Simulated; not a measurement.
Computed with DFT PBE, scalar-relativistic, plane waves, PAW. Several structures of MoF5 from a search were relaxed, and the powder pattern of one of them was computed from 10° to 70° in 2θ (λ = 1.5406 Å).

Cu Kα1 powder pattern (kinematic, no thermal factors).
```tsv
2θ (°)	relative intensity
16.69	29
20.80	100
24.81	16
29.12	31
30.05	1
33.74	15
36.06	2
38.62	3
41.39	20
42.33	5
45.16	5
46.99	23
50.89	5
51.40	2
51.62	6
52.20	1
53.93	2
58.09	1
59.70	7
60.16	13
60.36	9
62.46	4
63.10	1
64.57	8
66.28	5
67.60	3
```

Problem. Which structure gives it?
1.

Space group I4/m (No. 87). a = 7.349 Å, b = 7.349 Å, c = 4.006 Å, α = 90.00°, β = 90.00°, γ = 90.00°
```
atom  site  symmetry       x       y       z
  Mo    2a     4/m.. 0.0000  0.0000  0.0000
   F    8h       m.. 0.9191  0.2395  0.0000
   F    2b     4/m.. 0.0000  0.0000  0.5000
```

2.

Space group P6_3/mmc (No. 194). a = 6.129 Å, b = 6.129 Å, c = 7.172 Å, α = 90.00°, β = 90.00°, γ = 120.00°
```
atom  site  symmetry       x       y       z
  Mo    2c      -6m2  0.3333  0.6667  0.2500
   F    6h       mm2  0.6763  0.8381  0.2500
   F    4f       3m. 0.3333  0.6667  0.5146
```

3.

Space group R-3m:H (No. 166). a = 4.339 Å, b = 4.339 Å, c = 17.077 Å, α = 90.00°, β = 90.00°, γ = 120.00°
| atom | site | symmetry | x | y | z |
| --- | --- | --- | --- | --- | --- |
| Mo | 3a | -3m | 0.0000 | 0.0000 | 0.0000 |
| F | 9e | .2/m | 0.5000 | 0.0000 | 0.0000 |
| F | 6c | 3m | 0.0000 | 0.0000 | 0.8924 |

Solution. 2. Its strongest line, at 2θ = 20.80°, has d = λ/(2 sin θ) = 4.267 Å and is the (1 0 1) reflection of the conventional P6_3/mmc cell with a = 6.129 Å, c = 7.172 Å. The others have their strongest lines at 15.6° (R-3m); 17.1° (I4/m). In energy it lies 46 meV/atom above the lowest of those shown.

These are computed cells and needn't be stable.

Time and hardware: 3 of the runs behind this (PBE cell relaxation; inputs of 6 to 12 atoms) needed 77 s to 19 min of wall time each, on one thread of Intel Xeon Platinum 8375C (Ice Lake). Launch command: `dft run input.yaml --threads 1 --pin off --max-ram 2560MiB --backend cpu --events-out ev --progress --plain --runs-dir out`. The hosts were shared, so the times are rough. The program was a development build.
